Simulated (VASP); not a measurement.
From an unnamed-code input to VASP: GeS (strained rocksalt)

Unnamed-code input

```yaml
crystal:
  lattice:
    - [0.0, 2.7552374059, 2.7552374059]
    - [2.7552374059, 0.0, 2.7552374059]
    - [2.7552374059, 2.7552374059, 0.0]
  atoms:
    - { symbol: Ge, position: [0.0, 0.0, 0.0] }
    - { symbol: S, position: [0.5, 0.5, 0.5] }
kpoints:
  mp_grid: { grid: [8, 8, 8] }
  band_path:
    path:
      - [0.0, 0.0, 0.0]
      - [0.5, 0.0, 0.5]
      - [0.625, 0.25, 0.625]
      - [0.375, 0.375, 0.75]
      - [0.5, 0.5, 0.5]
      - [0.5, 0.25, 0.75]
      - [0.5, 0.475, 0.525]
    npoints: 1
hamiltonian:
  xc: r2scan
scf:
  occupations: { method: fermi_dirac, width: 0.02 }
  n_extra_bands: 4
output:
  forces: true
  stress: true
  eigenvalues: true
```

Problem. Which VASP files do the same job?

Solution. 

INCAR

```
IBRION = -1
NSW = 0
NBANDS = 17
EDIFF = 1E-7
ENCUT = 520
LCHARG = .FALSE.
ALGO = Normal
ISMEAR = -1
LASPH = .TRUE.
LWAVE = .FALSE.
NELM = 120
SIGMA = 0.02
METAGGA = R2SCAN
PREC = Accurate
ISIF = 2
LREAL = .FALSE.
```

KPOINTS

```
KPOINTS created by Atomic Simulation Environment
0
Gamma
8 8 8
0 0 0
```

KPOINTS_OPT

```
special points
7
Reciprocal
0.0000000000 0.0000000000 0.0000000000 1
0.5000000000 0.0000000000 0.5000000000 1
0.6250000000 0.2500000000 0.6250000000 1
0.3750000000 0.3750000000 0.7500000000 1
0.5000000000 0.5000000000 0.5000000000 1
0.5000000000 0.2500000000 0.7500000000 1
0.5000000000 0.4750000000 0.5250000000 1
```

POSCAR

```
Ge S
 1.0000000000000000
     0.0000000000000000    2.7552374059000000    2.7552374059000000
     2.7552374059000000    0.0000000000000000    2.7552374059000000
     2.7552374059000000    2.7552374059000000    0.0000000000000000
 Ge  S
   1   1
Cartesian
  0.0000000000000000  0.0000000000000000  0.0000000000000000
  2.7552374059000000  2.7552374059000000  2.7552374059000000
```

VASP ran with the recommended PBE PAW datasets (20 valence electrons in the cell). Other inputs would serve too.

```
                            unnamed      VASP
gap between bands v and c   0.15 eV   0.15 eV
         least direct gap   0.15 eV   0.15 eV
                 pressure  -3.7 GPa  -3.9 GPa
```

Each program uses its own PAW datasets. VASP's cell holds 20 valence electrons and the unnamed code's 20. The unnamed code's stress includes a Pulay correction; VASP's doesn't.

The r2SCAN single point behind this (2 atoms in its input) took 2.2 min (wall time) on one MPI rank of Intel Xeon Platinum 8488C. Command: `mpirun -np 1 vasp_std`. The host was shared with other jobs, which can slow a run.
